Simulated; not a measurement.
Level of theory: DFT PBE, scalar-relativistic, plane waves, PAW. Settings: cutoff 420 eV, Γ-centred meshes spaced at most about 0.3 Å⁻¹, and about 0.25 Å⁻¹ or finer for metals (2π included), Gaussian smearing. Spin is collinear.

Each guess is relaxed in cell and atoms at zero pressure, on a coarse mesh first where it starts far from rest and then on a converged one. The steps can't lower the symmetry of the start, but it can rise. Energies are static (0 K, no zero-point motion).

Two unrelaxed guesses for GaRuC₄N₄:

Guess 1. (collinear spin from parallel moments)

```cif
data_structure
_symmetry_space_group_name_H-M 'P-43m'
_symmetry_Int_Tables_number 215
_cell_length_a 5.8324
_cell_length_b 5.8324
_cell_length_c 5.8324
_cell_angle_alpha 90.000
_cell_angle_beta 90.000
_cell_angle_gamma 90.000
_cell_volume 198.40
loop_
_atom_site_label
_atom_site_type_symbol
_atom_site_symmetry_multiplicity
_atom_site_Wyckoff_symbol
_atom_site_fract_x
_atom_site_fract_y
_atom_site_fract_z
_atom_site_occupancy
Ga1 Ga 1 a 0.00000 0.00000 0.00000 1
Ru1 Ru 1 b 0.50000 0.50000 0.50000 1
C1 C 4 e 0.18769 0.18769 0.18769 1
N1 N 4 e 0.30350 0.30350 0.30350 1
```

Guess 2. (collinear spin from parallel moments)

```cif
data_structure
_symmetry_space_group_name_H-M 'P4/mmm'
_symmetry_Int_Tables_number 123
_cell_length_a 7.1432
_cell_length_b 7.1432
_cell_length_c 3.5878
_cell_angle_alpha 90.000
_cell_angle_beta 90.000
_cell_angle_gamma 90.000
_cell_volume 183.07
loop_
_atom_site_label
_atom_site_type_symbol
_atom_site_symmetry_multiplicity
_atom_site_Wyckoff_symbol
_atom_site_fract_x
_atom_site_fract_y
_atom_site_fract_z
_atom_site_occupancy
Ga1 Ga 1 a 0.00000 0.00000 0.00000 1
Ru1 Ru 1 c 0.50000 0.50000 0.00000 1
C1 C 4 j 0.18769 0.81231 0.00000 1
N1 N 4 j 0.30350 0.69650 0.00000 1
```

**Question.** Which guess leads to the lower structure, and by how much?

**Answer.** Guess 2 ends lower, by 21 meV/atom. Guess 1: P-43m at 19.8 Å³/atom → P-43m at 21.3 Å³/atom; Guess 2: P4/mmm at 18.3 Å³/atom → P4/mmm at 16.8 Å³/atom. The shortest distance is 1.17 Å (C–N) in the end of guess 1 and 1.17 Å (C–N) in the end of guess 2. End of guess 1. Conventional cell: a = 5.975 Å. Around Ga lie 4 C at 1.97 Å; around Ru lie 4 N at 2.04 Å; C is surrounded by 1 N at 1.17 Å and 1 Ga at 1.97 Å; around N lie 1 C at 1.17 Å and 1 Ru at 2.04 Å. End of guess 2. Conventional cell: a = 7.320 Å, c = 3.128 Å. Around Ga lie 4 C at 2.03 Å; around Ru lie 4 N at 1.97 Å; around C lie 1 N at 1.17 Å and 1 Ga at 2.03 Å; N is surrounded by 1 C at 1.17 Å and 1 Ru at 1.97 Å.

Ends held by symmetry can be saddle points. Even the lowest of the cells shown lies +0.57 eV/atom against the elements. The k mesh leaves some 4 meV/atom of noise in the energy of each metallic cell. Another magnetic order may lie lower. Some types were kept out of the candidates beforehand, so the set may lack a known form.
